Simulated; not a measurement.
## LaCuP, a known structure type with other elements, at an estimated volume

```
P Cu La
1.0
     2.07679    3.59710    0.00000
    -2.07679    3.59710    0.00000
     0.00000    0.00000    6.73494
P Cu La
1 1 1
Direct
  0.33330 0.33340 0.22600
  0.33330 0.33340 0.63100
  0.00000 0.00000 0.00000
```

Level: r2SCAN, no spin polarisation; 500 eV; 7×7×4 Γ-centred mesh; tetrahedron occupations; fixed geometry.

Task: Where is the largest force?

Result: The largest is on Cu2: 0.75 eV/Å, components (0.00, 0.00, -0.75). It makes 0° with the line to a nearest neighbour, P1 at 2.73 Å, pointing towards it.

Task: Is the cell too large or too small?

Result: The pressure is -3.4 GPa (compression positive), so with the atoms held at these fractions the cell would first shrink. The principal stresses -11.6, 0.7, 0.7 GPa differ, so its shape would change too.

Task: What happens at the Fermi level?

Result: It is a metal, with about 2.6 states/eV a cell as the mean within 0.25 eV of the Fermi level, mostly P p (36 %), La d (26 %) and Cu s (19 %).

Task: What do density and ELF say about some of the short contacts?

Result: P–Cu at 2.73 Å: least valence density 0.24 e/Å³ and ELF 0.41 there. P–La at 2.84 Å: least valence density 0.34 e/Å³ and ELF 0.37 there. Both are smooth PAW fields, read partly inside the augmentation spheres.

Task: Give the Bader charges.

Result: Bader charges in e: La +1.51, Cu -0.29, P -1.22. In the mean La gives up most and P takes most.

Task: Is it stable against the elements?

Result: 0.14 eV an atom against the elements' usual phases (free molecules for gases, crystals otherwise, with no correction for O₂ or N₂), so at this geometry it isn't bound against them. Relaxing would lower it.

Origin: a known structure type with other elements, at an estimated volume, so it need not be a known compound. Caveats: empty levels are not fully converged; many states at the Fermi level without spin polarisation, so a magnetic state may lie lower; forces and stress under tetrahedra may miss the slope of the energy; f levels without a U or exact exchange are poorly placed.

Timing: the run behind this (3 atoms in its input) took 47 s on one thread (processor not recorded). The program was a development build.
